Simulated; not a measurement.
The system is ZrAs.

```xyz
2
Lattice="3.1038 0.0000 0.0000 -1.5519 2.6880 0.0000 0.0000 0.0000 5.4011" Properties=species:S:1:pos:R:3 pbc="T T T"
Zr    0.0000    0.0000    0.0000
As    0.0000    0.0000    2.7005
```

The cell was built by a generator and needn't be a form met in nature.

```yaml
Program: an electronic-structure code
Task: relaxation of cell and atoms
Functional: HSE06
Potentials_or_basis: built-in PAW
Cutoff: "420 eV (not typed: the program's choice for these potentials)"
k_mesh: 5 × 5 × 3
Occupations: fermi-dirac, width 0.05 eV
Spin: no spin polarisation
```

At the start: volume 22.53 Å³/atom.

Q: How do energy, volume and symmetry change on relaxing?

A: It ends after 6 steps and the volume is 23.05 Å³/atom (+2.3 %); space group P6/mmm (No. 191, to 0.05 Å).

Step by step:
```
step  energy change (eV)  largest force (eV/Å)  volume (Å³)
   1              0.0000                0.0000        45.06
   2             -0.0197                0.0000        48.06
   3             -0.0440                0.0000        46.35
   4             -0.0448                0.0000        46.06
   5             -0.0448                0.0000        46.10
   6             -0.0450                0.0000        46.10
```

Final structure:
```yaml
crystal:
  lattice:
    - [3.17748, 0.00000, 0.00000]
    - [-1.58874, 2.75178, 0.00000]
    - [0.00000, 0.00000, 5.27234]
  atoms:
    - { symbol: Zr, position: [0.00000, 0.00000, 0.00000] }
    - { symbol: As, position: [0.00000, 0.00000, 0.50000] }
```

Caveat: the k mesh is coarse (spacing up to 0.47 Å⁻¹), so the values aren't converged, least of all with exact exchange; the plane-wave basis is chosen anew once the cell has moved, so the energies of steps on either side of that aren't comparable; the PAW data sets come from PBE, with cores solved anew for the run's functional, which leaves a small shift of forces and pressure.

The HSE06 cell relaxation behind this (2 atoms in its input) took 78 s on one NVIDIA H100 GPU, with 2 threads of AMD EPYC 7R13 (Zen 3). The host was shared, so the time is rough. The program was a development build.
